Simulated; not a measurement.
## Competing defect configurations in β-Si3N4, charge 0

Calculated with an electronic-structure code (density functional theory, PAW, plane waves); no spin–orbit coupling unless a column names it. Supercell Si19N24, charge 0, a = 7.625 Å, b = 7.625 Å, c = 8.731 Å, α = 90.00°, β = 90.00°, γ = 120.00°, the single k point (¼, ¼, ¼) without its symmetry partners. All starts hold the same atoms, so total energies compare directly. Each was relaxed with PBEsol in a fixed cell; other functionals are single points on PBEsol atoms.

Starts (places in fractions of the cell):
- start 1: Si started in the widest void at (0.068, 0.075, 0.448)
- start 2: Si started at a second open point at (0.879, 0.486, 0.417)

Q: Which start is likely to end lowest, and by about how much?

A: PBEsol: start 1, by 2.85 eV over the next; HSE06: start 1, by 2.92 eV over the next.

| start | PBEsol energy above the lowest (eV) | HSE06 energy above the lowest (eV) | moment (μB; PBEsol, HSE06) | nearest atoms at the end (Å) |
| --- | --- | --- | --- | --- |
| start 1 | 0.00 | 0.00 | 0 (no spin) | N 2.15, N 2.18, Si 2.37, Si 2.56 |
| start 2 | 2.85 | 2.92 | 0 (no spin) | N 1.69, N 2.03, Si 2.16, Si 2.40 |

The functionals agree on the lowest. By HSE06 the Boltzmann weight of the second against the lowest is about 2e-15 at 1000 K, before site counts and vibrations. Two or more spare electrons ran without spin, so states with unpaired spins weren't tried; where they sit decides much of these differences.

Nearest atoms count from the first placed atom, else from the first vacant site. Each end is a point of small forces, not tested as a minimum, and a lower structure may exist that no start reached.

Wall times with 43 atoms in the input: HSE06 single point (2 runs), 5.4 to 45 s each on 7 to 8 threads, plus one NVIDIA GB200 GPU for one of the runs; PBEsol relaxation (2 runs), 5.8 to 50 s each on 7 to 8 threads, plus one NVIDIA GB200 GPU for one of the runs. They ran on 7 to 8 threads of Arm Neoverse V2, plus one NVIDIA GB200 GPU for 2 of the runs. This isn't a like-for-like benchmark. The hosts were shared with other jobs. The program was a development build.
